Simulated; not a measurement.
**Zn started in the widest void in chalcopyrite ZnSnP2, 65 atoms, charge 0**

Computed with DFT, PBEsol, PAW, plane waves.

Command:

```sh
dft run in.yaml --threads 8 --pin off --max-ram 118750MiB --runs-dir r --events-out ev --progress --plain --backend cuda --devices 0, --max-vram 170GiB
```

The input less its lattice and atoms:

```yaml
crystal:
  symmetry: { detect: false }
kpoints:
  mp_grid: { grid: [1, 1, 1], shift: [0.25, 0.25, 0.25] }
hamiltonian:
  xc: pbesol
scf:
  occupations: { method: fermi_dirac, width: 0.01 }
relax:
  f_tol: 0.03
  max_steps: 80
  escape_saddle: false
  adjacent_minimum: "off"
output:
  forces: true
  eigenvalues: true
  populations: true
```

Start:

```
Zn Sn P
1.0
    11.24383   -0.00024   -0.00005
    -0.00024   11.24383   -0.00005
    -0.00005   -0.00005   11.28096
Zn Sn P
17 16 32
Direct
  0.00017 0.00245 0.00012
  0.99839 0.50010 0.00060
  0.49672 0.99761 0.99747
  0.49951 0.49958 0.00013
  0.00030 0.25122 0.25041
  0.00075 0.74927 0.24945
  0.49718 0.25168 0.25128
  0.50111 0.75106 0.24985
  0.25100 0.00037 0.74864
  0.25036 0.50295 0.74830
  0.75205 0.99976 0.75032
  0.74968 0.50095 0.74815
  0.25200 0.25139 0.49667
  0.24919 0.75025 0.50174
  0.74962 0.25194 0.49767
  0.75098 0.75042 0.49955
  0.50110 0.49776 0.73869
  0.00175 0.00108 0.50078
  0.99807 0.49748 0.49865
  0.50017 0.99668 0.50097
  0.50102 0.50023 0.49911
  0.25006 0.00049 0.25316
  0.25079 0.50016 0.24922
  0.75134 0.99834 0.24946
  0.75077 0.50187 0.25248
  0.24948 0.24798 0.00312
  0.24866 0.74999 0.99896
  0.74763 0.24976 0.00058
  0.75052 0.74814 0.99780
  0.00007 0.24557 0.74972
  0.99990 0.74879 0.74964
  0.50074 0.24972 0.75048
  0.50135 0.75202 0.74913
  0.11212 0.12698 0.12405
  0.11102 0.62653 0.12414
  0.61456 0.12450 0.12651
  0.61162 0.62515 0.12586
  0.13552 0.12391 0.62491
  0.13683 0.62370 0.62290
  0.63923 0.12571 0.62725
  0.63455 0.62660 0.62644
  0.39031 0.37506 0.12664
  0.38655 0.87648 0.12390
  0.88861 0.37748 0.12464
  0.88839 0.87451 0.12377
  0.37340 0.13588 0.37412
  0.37694 0.63720 0.37131
  0.87603 0.13536 0.37190
  0.87697 0.63540 0.37672
  0.12609 0.36192 0.37474
  0.13098 0.86105 0.37413
  0.62268 0.36173 0.37535
  0.62540 0.86209 0.37769
  0.37221 0.11196 0.87736
  0.37710 0.60999 0.87354
  0.87494 0.11248 0.87622
  0.87956 0.61280 0.87795
  0.36290 0.37326 0.62534
  0.36263 0.87351 0.62647
  0.86603 0.37222 0.62459
  0.86301 0.87395 0.62579
  0.12521 0.38969 0.87688
  0.12473 0.88542 0.87427
  0.62684 0.38873 0.87381
  0.62666 0.88724 0.87513
```

Steps:

```
 step  energy less the first (eV)  largest force component (eV/Å)
start                       0.000                           1.489
    1                      -0.603                           0.428
    2                      -0.700                           0.166
    3                      -0.715                           0.104
    4                      -0.722                           0.016
    5                      -0.722                           0.017
```

A structure on the way, about -0.60 eV from the start:

```
Zn Sn P
1.0
    11.24383   -0.00024   -0.00005
    -0.00024   11.24383   -0.00005
    -0.00005   -0.00005   11.28096
Zn Sn P
17 16 32
Direct
  0.99935 0.00084 0.00348
  0.99762 0.49812 0.99997
  0.49794 0.99726 0.00146
  0.49844 0.50033 0.00141
  0.00025 0.24945 0.25051
  0.99910 0.74821 0.25019
  0.49870 0.24978 0.24831
  0.50028 0.75096 0.24783
  0.24984 0.00143 0.74923
  0.24806 0.50109 0.74951
  0.75464 0.99869 0.75013
  0.75029 0.50076 0.74771
  0.25136 0.24927 0.49492
  0.24598 0.75311 0.50056
  0.75069 0.24951 0.49760
  0.75208 0.75182 0.49615
  0.50094 0.49957 0.74092
  0.00129 0.99999 0.50009
  0.00292 0.49888 0.50093
  0.50293 0.00129 0.49961
  0.49943 0.50111 0.48195
  0.24967 0.00000 0.24961
  0.24882 0.50121 0.24894
  0.74972 0.99896 0.25211
  0.75236 0.49949 0.24630
  0.24960 0.25038 0.00226
  0.24293 0.75283 0.00210
  0.75268 0.24305 0.00204
  0.75282 0.75008 0.00317
  0.00218 0.25118 0.75400
  0.00210 0.75234 0.75274
  0.50151 0.23554 0.75426
  0.50101 0.76250 0.75345
  0.11287 0.12407 0.12653
  0.10940 0.62237 0.12692
  0.61484 0.12108 0.12775
  0.61311 0.62536 0.12437
  0.13721 0.12704 0.62591
  0.13673 0.62648 0.62565
  0.64137 0.12120 0.62426
  0.63477 0.62817 0.62243
  0.38710 0.37481 0.12598
  0.38510 0.87619 0.12590
  0.88821 0.37403 0.12469
  0.88666 0.87529 0.12814
  0.37746 0.13525 0.37450
  0.37170 0.64262 0.37058
  0.87730 0.13491 0.37472
  0.87592 0.63456 0.37616
  0.12581 0.36245 0.37347
  0.12296 0.86381 0.37490
  0.62881 0.35925 0.36900
  0.62478 0.86114 0.37485
  0.37202 0.10868 0.87951
  0.37610 0.61376 0.87356
  0.87895 0.10990 0.87538
  0.87627 0.61214 0.87579
  0.36394 0.37134 0.62395
  0.36133 0.87791 0.62241
  0.86395 0.37291 0.62371
  0.86434 0.87336 0.62389
  0.12580 0.38655 0.87745
  0.12380 0.89184 0.87634
  0.62528 0.38780 0.87491
  0.63063 0.89023 0.87954
```

End:

```
Zn Sn P
1.0
    11.24383   -0.00024   -0.00005
    -0.00024   11.24383   -0.00005
    -0.00005   -0.00005   11.28096
Zn Sn P
17 16 32
Direct
  0.99903 0.00037 0.00521
  0.99848 0.49819 0.00000
  0.49948 0.99739 0.00466
  0.49960 0.50123 0.00301
  0.99949 0.24944 0.25046
  0.99900 0.74948 0.25237
  0.50097 0.24872 0.24756
  0.49906 0.75028 0.24637
  0.24720 0.00165 0.74965
  0.24814 0.49880 0.74910
  0.75517 0.99725 0.74884
  0.75311 0.50189 0.74734
  0.24957 0.24832 0.49586
  0.24909 0.75041 0.50001
  0.75046 0.24983 0.50027
  0.75210 0.75028 0.49302
  0.50283 0.50154 0.74509
  0.00088 0.00098 0.50142
  0.00192 0.50045 0.50199
  0.50149 0.00049 0.49999
  0.50000 0.50136 0.48552
  0.25199 0.99970 0.25118
  0.24696 0.50145 0.24874
  0.74851 0.99916 0.25428
  0.75457 0.49767 0.24641
  0.25094 0.24948 0.00222
  0.24139 0.75223 0.99852
  0.75072 0.24102 0.99742
  0.75223 0.75038 0.00218
  0.00206 0.25039 0.75207
  0.00088 0.75219 0.75172
  0.50205 0.23874 0.75404
  0.50144 0.76187 0.75153
  0.11382 0.12456 0.12705
  0.10767 0.62446 0.12607
  0.61423 0.12104 0.12738
  0.61462 0.62435 0.12522
  0.13808 0.12796 0.62493
  0.13827 0.62634 0.62704
  0.64129 0.12172 0.62563
  0.63435 0.62962 0.62040
  0.38665 0.37621 0.12650
  0.38422 0.87330 0.12463
  0.88814 0.37057 0.12213
  0.88663 0.87569 0.12916
  0.37792 0.13753 0.37446
  0.37192 0.64103 0.37036
  0.87565 0.13695 0.37640
  0.87631 0.63421 0.37518
  0.12451 0.36336 0.37452
  0.12435 0.86355 0.37496
  0.62809 0.36083 0.37011
  0.62243 0.85988 0.37500
  0.37264 0.10699 0.87938
  0.37696 0.61656 0.87343
  0.88085 0.10780 0.87343
  0.87478 0.61321 0.87462
  0.36694 0.37134 0.62260
  0.36055 0.87779 0.62341
  0.86374 0.37380 0.62492
  0.86320 0.87160 0.62197
  0.12715 0.38743 0.87704
  0.12064 0.89401 0.87623
  0.62474 0.38802 0.87525
  0.62987 0.89123 0.87914
```

The run converged.

Time: 5.1 s of wall time on one NVIDIA GB200 with 8 processor threads, on a host shared with other runs; peak host memory 2 GiB.

(1) How much energy did the relaxation gain, and which atom moved most?

The one k point has no symmetry partners, which can distort the end along one axis.

## Answers

(1) 0.72 eV in 5 steps, from a start with small random displacements (neighbours that lie too close to an added atom are first pushed off); atom 21 (Sn) moved 0.15 Å, the median atom 0.05 Å (drift of the whole cell removed).
